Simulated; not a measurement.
Computed with DFT PBE, scalar-relativistic, plane waves, PAW. All cells share a 420 eV cutoff and Γ-centred k meshes spaced at most about 0.3 Å⁻¹ (about 0.25 or finer for metals, 2π included). No spin polarisation.

All energies are static (0 K, no zero-point motion).

Two forms of BaGa2S2 were relaxed alike.

A.

```
CELL_PARAMETERS angstrom
2.48846 -3.88998 0.00000
2.48846 3.88998 0.00000
0.00000 0.00000 7.43816
ATOMIC_POSITIONS crystal
Ba 0.00000 0.00000 0.50000
Ga 0.29873 0.70127 0.00000
Ga 0.70127 0.29873 0.00000
S 0.50000 0.50000 0.74338
S 0.50000 0.50000 0.25662
```

B.

```
CELL_PARAMETERS angstrom
4.98591 0.00000 0.00000
-2.49296 4.31793 0.00000
0.00000 0.00000 6.33827
ATOMIC_POSITIONS crystal
Ba 0.00000 0.00000 0.00000
Ga 0.33333 0.66667 0.33508
Ga 0.66667 0.33333 0.66492
S 0.33333 0.66667 0.72022
S 0.66667 0.33333 0.27978
```

Question: Which form is favoured at zero pressure, and by what margin per atom?

Answer: A is lower, by 114 meV/atom. A has space group Cmmm (No. 65), 28.8 Å³/atom and no gap on its mesh; B has space group P-3m1 (No. 164), 27.3 Å³/atom and a gap of 0.76 eV. Counting S atoms around Ba and Ga (those within 1.25 times the shortest such distance or 1.15 times the sum of covalent radii; a plus sign parts nearer from farther groups), A has Ba 4, Ga 2 and B has Ba 6, Ga 1+3. The lower one is the more open, so pressure narrows the difference. In A, Ba has 4 S at 3.08 Å; around Ga lie 2 S at 2.47 Å, 2 Ga at 2.60 Å and 1 Ga at 3.13 Å; S is surrounded by 2 Ga at 2.47 Å and 2 Ba at 3.08 Å. In B, Ba has 6 S at 3.38 Å and 6 Ga at 3.58 Å; Ga is surrounded by 1 S at 2.44 Å, 3 S at 2.90 Å, 3 Ga at 3.56 Å and 3 Ba at 3.58 Å; S is surrounded by 1 Ga at 2.44 Å, 3 Ga at 2.90 Å and 3 Ba at 3.38 Å. Both come from invented guesses. The lowest form computed isn't among them: it has space group Cm (No. 8), 27.4 Å³/atom and lies 108 meV/atom below the best shown.

Kohn–Sham gaps at this level usually fall short of measured ones. A magnetic state wasn't ruled out in cells without spin, among them Cmmm. Cells relaxed within their symmetry can be saddle points. Some types were kept out of the candidates beforehand, so the set may lack a known form.
